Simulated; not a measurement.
Method: DFT PBE, scalar-relativistic, plane waves, PAW. All cells share a 420 eV cutoff and Γ-centred k meshes spaced at most about 0.3 Å⁻¹ (about 0.25 or finer for metals, 2π included). No spin polarisation in the final relaxations.

All energies are static (0 K, no zero-point motion).

Two relaxed structures of RbHg:

A. Space group Fm-3m (No. 225), cubic, a = 7.475 Å. Around Rb lie 6 Hg at 3.74 Å; Hg is surrounded by 6 Rb at 3.74 Å.

B. Space group F-43m (No. 216), cubic, a = 8.354 Å. Rb is surrounded by 4 Hg at 3.62 Å; Hg is surrounded by 4 Rb at 3.62 Å.

Task: Which form is favoured at zero pressure, and by what margin per atom?

Result: A is lower, by 181 meV/atom. A has the rock salt type, space group Fm-3m (No. 225), 52.2 Å³/atom and no gap on its mesh; B has the zinc blende type, space group F-43m (No. 216), 72.9 Å³/atom and no gap. Counting all near atoms (those within 1.25 times the shortest distance at each site), A has Rb 6, Hg 6 and B has Rb 4, Hg 4. The denser one is the lower, and pressure would at first widen the difference. Both come from invented guesses.

These runs have no spin–orbit coupling, which can matter for Hg. A magnetic state wasn't ruled out in cells without spin, among them Fm-3m, F-43m. Cells relaxed within their symmetry can be saddle points.

Time and hardware: of two of the runs behind this (PBE cell relaxation; inputs of 2 atoms), the shorter took 44 s of wall time and the longer 2.4 min, on one thread of Arm Neoverse N1. Launch command: `dft run input.yaml --threads 1 --pin off --max-ram 2560MiB --backend cpu --events-out ev --progress --plain --runs-dir out`. The hosts were shared, so the times are rough. The program was a development build.
